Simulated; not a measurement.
**ZrAs (WC-type structure)**

Computed with an electronic-structure code (plane waves, PAW, 420 eV cutoff): PBE, scalar-relativistic, no spin polarisation, Γ-centred 10×10×10 mesh, 0.05 eV Gaussian smearing; PAW files: the program's generated set soft_2.

```
Zr As
1.0
     3.68483    0.00000    0.00000
    -1.84242    3.19116    0.00000
     0.00000    0.00000    3.53572
Zr As
1 1
Direct
  0.00000 0.00000 0.00000
  0.66667 0.33333 0.50000
```

This is a trial structure; measured cells of the compound in the Crystallography Open Database are in space group P63/mmc.

Cell and atoms are those of this level's equilibrium.

The cell has space group P-6m2 (read at 0.01 Å). In it the stress is 0.00, 0.00, 0.02, 0.00, 0.00, 0.00 GPa and the largest force component 0.000 eV/Å. Each change below starts from this cell, without further relaxation. Stress is in GPa, positive in compression, in the order xx, yy, zz, yz, xz, xy; energies are counted from the cell above and are free energies with the smearing's entropy, which match forces and stress in a metal.

Q: One atom was moved along a Cartesian axis, and these forces appeared. Which atom, and about how far?
```tsv
atom	Fx (eV/Å)	Fy	Fz
Zr1	0.000	0.000	-0.159
As2	0.000	0.000	0.159
```

A: Atom 1 (Zr) is moved by 0.02 Å along z; the energy changes by 1.6 meV per cell. Moving the other atom the opposite way is the same thing.

Q: What happens when atom 1 (Zr) is moved by 0.12 Å along x?

A: The energy changes by 50.3 meV per cell, and the force on it along the shift is -0.832 eV/Å (−F/u = 6.94 eV/Å²). Stress: 0.26, 0.21, 1.11, 0.00, 0.00, 2.75.
```
atom  Fx (eV/Å)      Fy     Fz
 Zr1     -0.832  -0.108  0.000
 As2      0.832   0.108  0.000
```
In a harmonic crystal the energy would rise by −½F·u = ½ × 6.94 × 0.12² eV = 49.9 meV, which matches.

Q: What stress follows from an engineering strain of 1 % in xx, atoms carried along?

A: -1.70, -0.58, -0.73, 0.00, 0.00, 0.00 GPa; the energy changes by 2.2 meV per cell.
```tsv
atom	Fx (eV/Å)	Fy	Fz
Zr1	0.000	0.058	0.000
As2	0.000	-0.058	0.000
```
The change of the stress over the strain gives a clamped-atom stiffness of about 170 GPa for this component, a secant value that lies under the elastic constant in tension and over it in compression, by several per cent for each per cent of strain.
In a harmonic crystal the energy would rise by V(½Cε² − σ₀ε), with σ₀ the stress of the unstrained cell, = 2.2 meV, which matches.

Q: What stress follows from an engineering strain of -1 % in zz, atoms carried along?

A: 0.81, 0.81, 2.71, 0.00, 0.00, 0.00 GPa; the energy changes by 3.5 meV per cell.
The change of the stress over the strain gives a clamped-atom stiffness of about 269 GPa for this component, a secant value that lies under the elastic constant in tension and over it in compression, by several per cent for each per cent of strain.
In a harmonic crystal the energy would rise by V(½Cε² − σ₀ε), with σ₀ the stress of the unstrained cell, = 3.5 meV, which matches.

Q: All atoms and the cell are disturbed at random:
```
CELL_PARAMETERS angstrom
3.67700 0.01013 -0.01267
-1.82973 3.12762 0.00236
-0.01215 -0.00441 3.53730
ATOMIC_POSITIONS crystal
Zr 0.96338 0.00683 0.00023
As 0.70329 0.32650 0.49977
```
Give the energy change, the stress and the forces.

A: 344.8 meV per cell; stress 3.97, 3.68, 9.70, -0.07, 0.52, -7.59 GPa.
| atom | Fx (eV/Å) | Fy | Fz |
| --- | --- | --- | --- |
| Zr1 | 2.153 | -0.847 | 0.039 |
| As2 | -2.153 | 0.847 | -0.039 |

Q: All atoms and the cell are disturbed at random:
```xyz
2
Lattice="3.6755 0.0079 0.0543 -1.8309 3.1556 -0.0025 0.0521 0.0273 3.5756" Properties=species:S:1:pos:R:3 pbc="T T T"
Zr    0.0313   -0.0495   -0.0490
As    1.8348    1.1202    1.8722
```
Give the energy change, the stress and the forces.

A: 103.1 meV per cell; stress -1.01, 4.02, 0.08, -0.73, -2.64, 1.68 GPa.
| atom | Fx (eV/Å) | Fy | Fz |
| --- | --- | --- | --- |
| Zr1 | -0.411 | 0.707 | 0.799 |
| As2 | 0.411 | -0.707 | -0.799 |

The cell is a metal with an odd number of electrons, and spin polarisation wasn't tried.

Cost: 7 timed runs behind this (PBE single point; inputs of 2 atoms) took 2.3 to 18 s of wall time each (median 9.4 s), on 2 threads of Arm Neoverse V2. Launch command: `dft run input.yaml --threads 2 --pin off --max-ram 2662MiB --backend cpu --events-out ev --progress --plain --runs-dir out`. The hosts were shared, and the program was a development build.
